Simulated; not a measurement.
**Run, YSi$_{2}$**

The input, for the program (plane waves, PAW):

```yaml
crystal:
  lattice:
    - [0.0, 4.230455, 0.0]
    - [4.230455, 0.0, 0.0]
    - [2.115228, 2.115228, -6.708378]
  atoms:
    - { symbol: "Y", position: [0.0, 0.0, 0.0] }
    - { symbol: "Y", position: [0.75, 0.25, 0.5] }
    - { symbol: Si, position: [0.414, 0.414, 0.172] }
    - { symbol: Si, position: [0.164, 0.664, 0.672] }
    - { symbol: Si, position: [0.336, 0.836, 0.328] }
    - { symbol: Si, position: [0.586, 0.586, 0.828] }
  symmetry: { tolerance: 0.0003 }
kpoints:
  mp_grid: { grid: [8, 8, 8], shift: [0, 0, 0] }
  band_path:
    path:
      - [0.0, 0.0, 0.0]
      - [0.5, 0.5, 0.5]
      - [0.5, 0.5, 0.25]
      - [0.0, 0.5, 0.0]
      - [0.0, 0.0, 0.0]
      - [0.0, 0.0, -0.5]
      - [0.0, 0.45028939, -0.27485531]
      - [0.0, 0.54971061, 0.27485531]
      - [0.0, 0.0, 0.0]
      - [0.5, 0.5, 0.5]
      - [0.45028939, 0.54971061, 0.5]
    npoints: 6
magnetization:
  spin_polarized: false
scf:
  occupations: { method: fermi_dirac }
  lower_state_search: "off"
  max_iter: 200
hamiltonian:
  pseudopotentials: { kind: paw }
  xc: pbe
basis:
  ecutwfc: 420
  fft_grid_basis: typed
output:
  forces: true
  stress: true
  eigenvalues: true
  bader: true
  populations: true
  elf: true
  write_potential: true
  volumetric_format: npy
  dos:
    e_range: [-12, 8]
    de: 0.05
    projected: { site_lists: { Si: [Si], "Y": ["Y"] } }
checkpoint:
  read: saved_state
```

The saved state is an earlier solution for the same cell, perhaps on another mesh. 

Excerpt of what it printed:

```
SCF iter   1: F=—  Δρ=2.18e-3  dr2=1.13e-2
SCF iter   2: F=—  Δρ=1.26e-3  dr2=3.54e-3
SCF iter   3: F=—  Δρ=1.51e-4  dr2=2.97e-5
SCF iter   4: F=—  Δρ=3.64e-5  dr2=1.90e-6
SCF iter   5: F=-10243.8181 eV  Δρ=6.36e-6  dr2=5.37e-8
Free energy (F): -10243.8181 eV
Harris-Foulkes:  -10243.8181 eV  (|F-HF|=8.43e-9)
Internal energy: -10243.7333 eV  (E = F + TS)
E sigma→0 (E₀):  -10243.7757 eV
Entropy (-TS):   -0.0848 eV (-14.125 meV/atom)
Fermi energy:    10.5499 eV
--- Per-component energies (eV) ---
  E_band       = -159.0704
  E_kinetic    = 775.4609
  E_local      = -1249.5568  (includes V_loc(G=0)·N_el)
  E_nonlocal   = 202.0880
  E_hartree    = 409.3072
  E_xc         = -570.9624
  E_vxc        = -590.0393  (∫ρ·V_xc dr)
  E_paw        = -7701.2722  (= ΣΔE_a)
  E_vpaw       = -115.6327  (= ΣTr[D̂ρ^β])
  E_aug_tail   = 0.0000  (compensation charges beyond the density's cutoff)
  E_ewald      = -2108.7981
  E_smearing   = -0.0848  (= −TS)
--- Forces (eV/Å), atoms counted from 1 ---
  atom   1  Y      0.0000     0.0000     0.0000
  atom   2  Y      0.0000     0.0000     0.0000
  atom   3  Si     0.0000     0.0000    -0.1154
  atom   4  Si     0.0000     0.0000    -0.1154
  atom   5  Si     0.0000     0.0000     0.1154
  atom   6  Si     0.0000     0.0000     0.1154
--- Stress (GPa, compression-positive) ---
       -2.2846       0.0000       0.0000
        0.0000      -2.2846       0.0000
        0.0000       0.0000      -0.9744
  P = ⅓ Tr σ = -1.8479 GPa (-18.479 kbar)
```

Origin: a known structure type with other elements, at an estimated volume, so it need not be a known compound.

Run time: the run behind this (6 atoms in its input) needed 2.3 min on one thread (processor not recorded). The program was a development build.
